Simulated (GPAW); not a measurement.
# ZnP (Pm-3m) in GPAW: notebook

One crystal, ZnP, is run at these levels: PBEsol, RPBE, revPBE, BLYP, r2SCAN; tasks: band structure.

Program: GPAW 26.7.0. These are calculated values, not measurements. Logs are shortened: lines on timing, memory, paths and dates and some standing lists are left out, and cuts for length are marked. The log counts tension as positive stress, the text compression.

## Step 1: The crystal as given

The structure is cubic, space group Pm-3m (No. 221). Conventional cell: a = 3.419 Å, b = 3.419 Å, c = 3.419 Å, α = 90.00°, β = 90.00°, γ = 90.00°. Zn (site symmetry m-3m) is surrounded by 8 P at 2.96 Å. Around P (site symmetry m-3m) lie 8 Zn at 2.96 Å.

The cell was built by a generator and needn't be a form met in nature.

## Step 2: Band structure, PBEsol

Contents of run.py:

```python
from ase import Atoms
from ase.dft.bandgap import bandgap
from ase.io import write
from ase.units import GPa
from gpaw import GPAW, PW, setup_paths

setup_paths.insert(0, '.')

atoms = Atoms(['Zn', 'P'],
              cell=[[3.41938516, 0.0, 0.0],
                    [0.0, 3.41938516, 0.0],
                    [0.0, 0.0, 3.41938516]],
              scaled_positions=[[0.0, 0.0, 0.0],
                                [0.5, 0.5, 0.5]],
              pbc=True)

calc = GPAW(mode=PW(600),
            xc='PBEsol',
            kpts={'size': (8, 8, 8), 'gamma': True},
            occupations={'name': 'fermi-dirac', 'width': 0.05},
            nbands=17,
            convergence={'density': 1e-05, 'energy': 1e-05},
            maxiter=150,
            txt='gpaw.txt')
atoms.calc = calc
energy = atoms.get_potential_energy()
forces = atoms.get_forces()
stress = atoms.get_stress()
calc.write('gs.gpw')
write('result.traj', atoms)
print(f'Energy: {energy:.6f} eV')
print('Forces (eV/A):')
print(forces.round(4))
print('Stress (GPa):', (stress / GPa).round(3))
print('Fermi level:', round(calc.get_fermi_level(), 4), 'eV')
print(f'Gap: {bandgap(calc)[0]:.4f} eV, direct: {bandgap(calc, direct=True)[0]:.4f} eV')

path = atoms.cell.bandpath('GXMGRX,MR', npoints=60, eps=1e-4)
bs_calc = calc.fixed_density(kpts=path, symmetry='off', nbands=27,
                             convergence={'bands': 'CBM+6.0', 'eigenstates': 1e-6}, txt='bands.txt')
bs = bs_calc.band_structure()
bs.write('bs.json')
print(f'Gap on the path: {bandgap(bs_calc)[0]:.4f} eV')
```

Potentials or basis: PAW data sets generated in the run's folder for this functional, pw.

Started as:

```sh
> gpaw-setup -f PBEsol P Zn
> OMP_NUM_THREADS=1 python run.py
```

gpaw.txt:

```text
__  _  _
 | _ |_)|_||  |
 |__||  | ||/\| - 26.7.0

Input parameters:
  mode=PW(ecut=600.0),
  convergence={'density': 1e-05, 'energy': 1e-05},
  kpts=MonkhorstPack(size=(8, 8, 8), gamma=True),
  maxiter=150,
  nbands=17,
  occupations=Occupations(name='fermi-dirac', width=0.05),
  xc=XC(name='PBEsol')

Diagonalizing LCAO Hamiltonian
Converting LCAO to pw mode
   .-------.
  /|       |
 * |       |
 | |  P    |
 | .-------.
 |/       /
 Zn------*

Atoms  # Å, Bohr magnetons
|   | symbol |        x |        y |        z |    initial magnetic moments |
|---|--------|----------|----------|----------|-----------------------------|
| 0 |     Zn | 0.000000 | 0.000000 | 0.000000 | ( 0.0000,  0.0000,  0.0000) |
| 1 |      P | 1.709693 | 1.709693 | 1.709693 | ( 0.0000,  0.0000,  0.0000) |

Unit cell  # Å
| periodic |        x |        y |        z |  lengths |    angles |
|----------|----------|----------|----------|----------|-----------|
|      yes | 3.419385 | 0.000000 | 0.000000 | 3.419385 | 90.000000 |
|      yes | 0.000000 | 3.419385 | 0.000000 | 3.419385 | 90.000000 |
|      yes | 0.000000 | 0.000000 | 3.419385 | 3.419385 | 90.000000 |

Number of symmetries: 48
Symmetry operations  # r_c * U_cc + t_c -> r_c
|    | kind |            matrix            |
|----|------|------------------------------|
|  0 |  E   |  1, 0, 0,  0, 1, 0,  0, 0, 1 |
|  1 |  σ   |  1, 0, 0,  0, 1, 0,  0, 0,-1 |
|  2 |  σ   |  1, 0, 0,  0, 0, 1,  0, 1, 0 |
|  3 |  C4  |  1, 0, 0,  0, 0, 1,  0,-1, 0 |
|  4 |  C4  |  1, 0, 0,  0, 0,-1,  0, 1, 0 |
|  5 |  σ   |  1, 0, 0,  0, 0,-1,  0,-1, 0 |
|  6 |  σ   |  1, 0, 0,  0,-1, 0,  0, 0, 1 |
|  7 |  C2  |  1, 0, 0,  0,-1, 0,  0, 0,-1 |
|  8 |  σ   |  0, 1, 0,  1, 0, 0,  0, 0, 1 |
|  9 |  C2  |  0, 1, 0,  1, 0, 0,  0, 0,-1 |
| 10 |  C3  |  0, 1, 0,  0, 0, 1,  1, 0, 0 |
| 11 |  S6  |  0, 1, 0,  0, 0, 1, -1, 0, 0 |
| 12 |  S6  |  0, 1, 0,  0, 0,-1,  1, 0, 0 |
| 13 |  C3  |  0, 1, 0,  0, 0,-1, -1, 0, 0 |
| 14 |  C4  |  0, 1, 0, -1, 0, 0,  0, 0, 1 |
| 15 |  S4  |  0, 1, 0, -1, 0, 0,  0, 0,-1 |
| 16 |  C3  |  0, 0, 1,  1, 0, 0,  0, 1, 0 |
| 17 |  S6  |  0, 0, 1,  1, 0, 0,  0,-1, 0 |
| 18 |  σ   |  0, 0, 1,  0, 1, 0,  1, 0, 0 |
| 19 |  C4  |  0, 0, 1,  0, 1, 0, -1, 0, 0 |
| 20 |  C2  |  0, 0, 1,  0,-1, 0,  1, 0, 0 |
| 21 |  S4  |  0, 0, 1,  0,-1, 0, -1, 0, 0 |
| 22 |  S6  |  0, 0, 1, -1, 0, 0,  0, 1, 0 |
| 23 |  C3  |  0, 0, 1, -1, 0, 0,  0,-1, 0 |
| 24 |  S6  |  0, 0,-1,  1, 0, 0,  0, 1, 0 |
| 25 |  C3  |  0, 0,-1,  1, 0, 0,  0,-1, 0 |
| 26 |  C4  |  0, 0,-1,  0, 1, 0,  1, 0, 0 |
| 27 |  σ   |  0, 0,-1,  0, 1, 0, -1, 0, 0 |
| 28 |  S4  |  0, 0,-1,  0,-1, 0,  1, 0, 0 |
| 29 |  C2  |  0, 0,-1,  0,-1, 0, -1, 0, 0 |
| 30 |  C3  |  0, 0,-1, -1, 0, 0,  0, 1, 0 |
| 31 |  S6  |  0, 0,-1, -1, 0, 0,  0,-1, 0 |
| 32 |  C4  |  0,-1, 0,  1, 0, 0,  0, 0, 1 |
| 33 |  S4  |  0,-1, 0,  1, 0, 0,  0, 0,-1 |
| 34 |  S6  |  0,-1, 0,  0, 0, 1,  1, 0, 0 |
| 35 |  C3  |  0,-1, 0,  0, 0, 1, -1, 0, 0 |
| 36 |  C3  |  0,-1, 0,  0, 0,-1,  1, 0, 0 |
| 37 |  S6  |  0,-1, 0,  0, 0,-1, -1, 0, 0 |
| 38 |  σ   |  0,-1, 0, -1, 0, 0,  0, 0, 1 |
| 39 |  C2  |  0,-1, 0, -1, 0, 0,  0, 0,-1 |
| 40 |  σ   | -1, 0, 0,  0, 1, 0,  0, 0, 1 |
| 41 |  C2  | -1, 0, 0,  0, 1, 0,  0, 0,-1 |
| 42 |  C2  | -1, 0, 0,  0, 0, 1,  0, 1, 0 |
| 43 |  S4  | -1, 0, 0,  0, 0, 1,  0,-1, 0 |
| 44 |  S4  | -1, 0, 0,  0, 0,-1,  0, 1, 0 |
| 45 |  C2  | -1, 0, 0,  0, 0,-1,  0,-1, 0 |
| 46 |  C2  | -1, 0, 0,  0,-1, 0,  0, 0, 1 |
[... 70 lines left out ...]
    |    d |        |      17.041 |    1.180 |

    Using partial waves for Zn as LCAO basis

  P:
    name:    Phosphorus
    Z:       15.0
    valence: 5
    core:    10
    charge:  0.0  # [|e|]
    compensation charges:
      type: gauss
      rc: 0.30  # [Å]
      lmax: 2
    cutoffs:
      filter: 1.69  # [Å]
      core: 1.81  # [Å]
    projectors
    | kind |    occ | energy [eV] | rcut [Å] |
    |------|--------|-------------|----------|
    |   3s |  2.000 |     -13.916 |    0.953 |
    |   3p |  3.000 |      -5.479 |    0.953 |
    |    s |        |      13.296 |    0.953 |
    |    p |        |      21.732 |    0.953 |
    |    d |        |       0.000 |    0.953 |

    Using partial waves for P as LCAO basis

Reference energy: -58109.637353  # eV

eigensolver:
  PPCG
  Converge bands: occupied
  niter=2

density mixing:
  MSR1-Mixer
  Pratt-step length: 0.05
  Maximum mixing coefficient: 0.75
  Old densities: 10
  SVD Regularization: 0.005
  Good broyden scale: 1.0
  Trust region scale: 1.0
  Backstep threshold: 4.0
  History deletion threshold: 6.0
  Fourier metric: weight=20.0, sigma=0.015

occupation numbers:
  Fermi-Dirac:
    width: 0.0500  # eV

poisson solver:
  ecut: 4800.0  # eV

xc functional:
  name: PBEsol with 2 nearest neighbor stencil

convergence criteria:
- Maximum integral of absolute [dens]ity change: 1e-05 electrons / valence electron
- Maximum [total energy] change in last 3 cyles: 1e-05 eV / valence electron
- Maximum integral of absolute [eigenst]ate change: 4e-08 eV^2 / valence electron
maximum number of iterations: 150

SCF iterations
|iter     | |      energy | eigst |  dens |
|---------|-|-------------|-------|-------|
|iter:   1| |   -6.209941 | -0.03 |       |
|iter:   2| |   -6.163828 | -2.43 | -1.32 |
|iter:   3| |   -6.036536 | -1.82 | -1.37 |
|iter:   4| |   -6.030068 | -3.22 | -1.80 |
|iter:   5| |   -6.029243 | -3.42 | -2.36 |
|iter:   6| |   -6.029263 | -5.25 | -3.16 |
|iter:   7| |   -6.029270c| -5.72 | -3.47 |
|iter:   8| |   -6.029270c| -8.04c| -4.75 |
|iter:   9| |   -6.029270c| -8.79c| -5.34c|

Converged in 9 steps
Energy contributions relative to reference atoms: (reference = -58109.637353)

Energy contributions:
  Kinetic:          -4.795153
  Coulomb:           4.117552
  Zero:             -0.028623
  External:          0.000000
  Xc:               -5.318772
  Entropy:          -0.008550
  Spinorbit:         0.000000
  ----------------------------
  Free energy:      -6.033545
  Extrapolated:     -6.029270

dipole moment: (-6.474921, -6.474921, -6.474921)  # |e|*Ang

Fermi level: 4.640
Eigenvalues  # (at kpt = [0.000, 0.000, 0.000])
| band index |      eig [eV] | occ [0-2] |
|------------|---------------|-----------|
|          0 |        -7.053 |     2.000 |
|        ... |               |           |
|          2 |        -2.187 |     2.000 |
|          3 |        -1.946 |     2.000 |
|          4 |        -1.946 |     2.000 |
|          5 |        -1.946 |     2.000 |
|          6 |         4.381 |     1.989 |
|          7 |         4.500 |     1.886 |
|          8 |         4.500 |     1.886 |
|          9 |         4.500 |     1.886 |
|         10 |        10.110 |     0.000 |
|         11 |        10.110 |     0.000 |
|         12 |        15.375 |     0.000 |
|         13 |        15.375 |     0.000 |
|         14 |        15.375 |     0.000 |
|         15 |        18.104 |     0.000 |
|         16 |        18.104 |     0.000 |

No gap
No difference between direct/indirect transitions

Forces  # eV/Ang
|        x |        y |       z |
|----------|----------|---------|
| -0.00000 | -0.00000 | 0.00000 |  # Zn   0
|  0.00000 |  0.00000 | 0.00000 |  # P    1

Stress tensor  # eV/Ang^3
|        x |        y |        z |
|----------|----------|----------|
| 0.093345 | 0.000000 | 0.000000 |
| 0.000000 | 0.093345 | 0.000000 |
| 0.000000 | 0.000000 | 0.093345 |

# Writing to gs.gpw (mode='')
```

Wall time 29 s (1 thread of Intel Xeon Platinum 8259CL at 2.50GHz (Skylake/Cascade Lake), shared host); peak memory 0.22 GiB.

What came out:

```yaml
Free_energy: -6.0335 eV
Pressure: -15.0 GPa
Band_gap_along_the_path: none (metal or under the smearing width)
```

Levels at the corners of the path, in eV from the Fermi level:
```tsv
point	band 6	band 7	band 8	band 9	band 10	band 11	band 12	band 13
Γ	-6.59	-0.26	-0.14	-0.14	-0.14	5.47	5.47	10.73
X	-6.57	-5.72	1.21	1.21	3.85	4.38	6.23	6.23
M	-6.24	-3.95	-3.95	-1.95	1.66	7.82	7.82	8.34
Γ	-6.59	-0.26	-0.14	-0.14	-0.14	5.47	5.47	10.73
R	-6.48	-1.69	-1.69	-1.69	1.05	1.21	1.21	1.21
X	-6.57	-5.72	1.21	1.21	3.85	4.38	6.23	6.23
M	-6.24	-3.95	-3.95	-1.95	1.66	7.82	7.82	8.34
R	-6.48	-1.69	-1.69	-1.69	1.05	1.21	1.21	1.21
```

## Step 3: Band structure, RPBE

run.py, as its differences from that of step 2:

```diff
@@ -1,19 +1,10 @@
-from ase import Atoms
 from ase.dft.bandgap import bandgap
-from ase.io import write
+from ase.io import read, write
 from ase.units import GPa
-from gpaw import GPAW, PW, setup_paths
+from gpaw import GPAW, PW
 
-setup_paths.insert(0, '.')
-
-atoms = Atoms(['Zn', 'P'],
-              cell=[[3.41938516, 0.0, 0.0],
-                    [0.0, 3.41938516, 0.0],
-                    [0.0, 0.0, 3.41938516]],
-              scaled_positions=[[0.0, 0.0, 0.0],
-                                [0.5, 0.5, 0.5]],
-              pbc=True)
+atoms = read('ZnP.xyz')
 
 calc = GPAW(mode=PW(600),
-            xc='PBEsol',
+            xc='RPBE',
             kpts={'size': (8, 8, 8), 'gamma': True},
```

Contents of ZnP.xyz:

```xyz
2
Lattice="3.4193851600 0.0000000000 0.0000000000 0.0000000000 3.4193851600 0.0000000000 0.0000000000 0.0000000000 3.4193851600" Properties=species:S:1:pos:R:3 pbc="T T T"
Zn     0.0000000000      0.0000000000      0.0000000000
P      1.7096925800      1.7096925800      1.7096925800
```

Potentials or basis: the program's PAW data sets (release 1.2.1) made for this functional, pw.

Started as:

```sh
> OMP_NUM_THREADS=1 python run.py
```

Run time: 26 s. Hardware: 1 thread of Intel Xeon Platinum 8259CL at 2.50GHz (Skylake/Cascade Lake), shared host; peak memory 0.22 GiB.

Results (log left out):

| Item | Value |
| --- | --- |
| Free energy | -4.6709 eV |
| Pressure | -10.3 GPa |
| Band gap along the path | none (metal or under the smearing width) |

Levels at the corners of the path, in eV from the Fermi level:
```csv
point,band 5,band 6,band 7,band 8,band 9,band 10,band 11,band 12,band 13
Γ,-6.64,-6.64,-0.17,-0.17,-0.17,-0.17,5.48,5.48,10.85
X,-6.77,-6.63,-5.73,1.16,1.16,3.94,4.43,6.29,6.29
M,-6.55,-6.30,-3.95,-3.95,-1.87,1.61,7.90,7.90,8.36
Γ,-6.64,-6.64,-0.17,-0.17,-0.17,-0.17,5.48,5.48,10.85
R,-6.54,-6.54,-1.73,-1.73,-1.73,1.18,1.27,1.27,1.27
X,-6.77,-6.63,-5.73,1.16,1.16,3.94,4.43,6.29,6.29
M,-6.55,-6.30,-3.95,-3.95,-1.87,1.61,7.90,7.90,8.36
R,-6.54,-6.54,-1.73,-1.73,-1.73,1.18,1.27,1.27,1.27
```

## Step 4: Band structure, revPBE

run.py, as its differences from that of step 3:

```diff
@@ -8,3 +8,3 @@
 calc = GPAW(mode=PW(600),
-            xc='RPBE',
+            xc='revPBE',
             kpts={'size': (8, 8, 8), 'gamma': True},
```

ZnP.xyz is that of step 3.

Started as:

```sh
> OMP_NUM_THREADS=1 python run.py
```

Wall time 26 s (1 thread of Intel Xeon Platinum 8259CL at 2.50GHz (Skylake/Cascade Lake), shared host); peak memory 0.22 GiB.

It converged, with:

- Free energy: -4.7526 eV
- Pressure: -10.7 GPa
- Band gap along the path: none (metal or under the smearing width)

Levels at the corners of the path, in eV from the Fermi level:
```csv
point,band 6,band 7,band 8,band 9,band 10,band 11,band 12,band 13
Γ,-6.63,-0.19,-0.17,-0.17,-0.17,5.49,5.49,10.83
X,-6.62,-5.72,1.17,1.17,3.93,4.42,6.29,6.29
M,-6.29,-3.95,-3.95,-1.88,1.62,7.89,7.89,8.37
Γ,-6.63,-0.19,-0.17,-0.17,-0.17,5.49,5.49,10.83
R,-6.53,-1.72,-1.72,-1.72,1.16,1.27,1.27,1.27
X,-6.62,-5.72,1.17,1.17,3.93,4.42,6.29,6.29
M,-6.29,-3.95,-3.95,-1.88,1.62,7.89,7.89,8.37
R,-6.53,-1.72,-1.72,-1.72,1.16,1.27,1.27,1.27
```

## Step 5: Band structure, BLYP

run.py, as its differences from that of step 4:

```diff
@@ -1,10 +1,19 @@
+from ase import Atoms
 from ase.dft.bandgap import bandgap
-from ase.io import read, write
+from ase.io import write
 from ase.units import GPa
-from gpaw import GPAW, PW
+from gpaw import GPAW, PW, setup_paths
 
-atoms = read('ZnP.xyz')
+setup_paths.insert(0, '.')
+
+atoms = Atoms(['Zn', 'P'],
+              cell=[[3.41938516, 0.0, 0.0],
+                    [0.0, 3.41938516, 0.0],
+                    [0.0, 0.0, 3.41938516]],
+              scaled_positions=[[0.0, 0.0, 0.0],
+                                [0.5, 0.5, 0.5]],
+              pbc=True)
 
 calc = GPAW(mode=PW(600),
-            xc='revPBE',
+            xc='BLYP',
             kpts={'size': (8, 8, 8), 'gamma': True},
@@ -13,2 +22,3 @@
             convergence={'density': 1e-05, 'energy': 1e-05},
+            eigensolver='davidson',
             maxiter=150,
```

Potentials or basis: PAW data sets generated in the run's folder for this functional, pw.

Started as:

```sh
> gpaw-setup -f BLYP P Zn
> OMP_NUM_THREADS=1 python run.py
```

Run time: 36 s. Hardware: 1 thread of Intel Xeon Platinum 8259CL at 2.50GHz (Skylake/Cascade Lake), shared host; peak memory 0.21 GiB.

It converged, with:

```yaml
Free_energy: -3.8850 eV
Pressure: -6.7 GPa
Band_gap_along_the_path: none (metal or under the smearing width)
```

Levels at the corners of the path, in eV from the Fermi level:
```
point  band 6  band 7  band 8  band 9  band 10  band 11  band 12  band 13
    Γ   -6.73   -0.40   -0.15   -0.15    -0.15     5.88     5.88    10.61
    X   -6.72   -5.70    1.15    1.15     4.03     4.16     6.31     6.31
    M   -6.39   -3.78   -3.78   -1.97     1.56     7.89     7.89     8.64
    Γ   -6.73   -0.40   -0.15   -0.15    -0.15     5.88     5.88    10.61
    R   -6.63   -1.61   -1.61   -1.61     0.81     1.48     1.48     1.48
    X   -6.72   -5.70    1.15    1.15     4.03     4.16     6.31     6.31
    M   -6.39   -3.78   -3.78   -1.97     1.56     7.89     7.89     8.64
    R   -6.63   -1.61   -1.61   -1.61     0.81     1.48     1.48     1.48
```

(Continued in part 2 of 2.)
